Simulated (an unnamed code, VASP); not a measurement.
CuO in VASP and in the unnamed code

```
Cu O
1.0
     3.13656    0.00000    0.00000
    -1.56828    2.71634    0.00000
     0.00000    0.00000    4.37160
Cu O
2 2
Cartesian
  0.0000 0.0000 0.0000
  0.0000 0.0000 2.1858
  0.0000 1.8109 1.0929
  1.5683 0.9054 3.2787
```

Measurements of this composition are mostly on another form, of space group No. 15.

Alike in both runs: task single point; functional PBE; k mesh 10 × 10 × 6; occupations fermi-dirac, width 0.05 eV; no spin polarisation.

|  | VASP | unnamed code |
| --- | --- | --- |
| version | VASP 6.6.1 | unnamed code |
| potentials or method | VASP PAW PBE potentials, release 64 (Cu, O) | unnamed-code PAW |
| plane-wave cutoff (eV) | 520 | 420 |
| valence electrons in the cell | 34 | 50 |

|  | VASP | unnamed code | unnamed code less VASP |
| --- | --- | --- | --- |
| gap on the k mesh at the Fermi level (eV) | none | none | - |
| pressure (GPa) | 15.2 | 14.9 | -0.38 |
| largest component of the traceless stress (GPa) | 34.94 | 34.67 | -0.265 |

A gap of «none» marks a metal or a gap that the smearing closes. The two sets of potentials don't hold the same shells in valence.

Caveats: the run has no spin polarisation; semilocal functionals often make such compounds metallic where correlation or magnetic order opens a gap, which also shifts bond lengths; so large a pressure means that the cell lies far from this level's equilibrium, or that cutoff or potentials fall short (VASP); the pressure holds a Pulay correction of +0.8 GPa for the finite cutoff (unnamed code).

Time and hardware:

|  | VASP | unnamed code |
| --- | --- | --- |
| wall time | not given | 4.8 s |
| run on | 1 core | 2 threads |
| processor | Intel Xeon 6975P-C (Granite Rapids) | AMD EPYC (Zen 3) |
| launch command | `mpirun -np 1 vasp_std > vasp.out` | `dft run input.yaml --threads 2 --pin off --max-ram 5632MiB --backend cpu --events-out ev --progress --plain --runs-dir out` |

Each time is that of a single run on a host shared with other jobs, which can slow it. A run may also have computed things that aren't shown. The unnamed code was a development build. These times show the scale of the cost.
